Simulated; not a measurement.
## Fe, hcp: geometry optimisation

Theory: DFT, BLYP, plane waves (420 eV) with PAW, scalar-relativistic. (PAW data from PBE, frozen cores regenerated.)

k-point mesh 14×14×8, Fermi-Dirac smearing 0.1 eV, no spin polarisation. Cell and atoms relax.

Starting structure:

```
CELL_PARAMETERS angstrom
2.55376 0.00000 0.00000
-1.27688 2.21162 0.00000
0.00000 0.00000 4.17029
ATOMIC_POSITIONS crystal
Fe 0.33333 0.66667 0.25000
Fe 0.66667 0.33333 0.75000
```

Task: What cell does the relaxation end in?

Result: P6_3/mmc with a = 2.497 Å, c = 3.937 Å (c/a = 1.577); 10.63 Å³ per atom against 11.78 at the start (-9.8 %).

Task: How much energy does the relaxation gain?

Result: 91.1 meV per atom.

Path of the relaxation (the plane waves are chosen anew near the end, which can shift the energy a little):

```tsv
step	E − E(final) (meV/atom)	V (Å³/atom)	P (GPa)	max force (eV/Å)
0	91.10	11.777	-20.55	0.000
1	9.34	10.960	-7.33	0.000
2	0.14	10.542	2.19	0.000
3	-0.55	10.636	-0.16	0.000
4	-0.56	10.630	-0.02	0.000
5	0.00	10.630	-0.11	0.000
6	0.00	10.625	0.00	0.000
7	0.00	10.625	0.00	0.000
```

Spin polarisation is off here; a magnetic state may lie lower.

The BLYP relaxation behind this (2 atoms in its input) took 13 s on 2 threads (processor not recorded). The program was a development build.
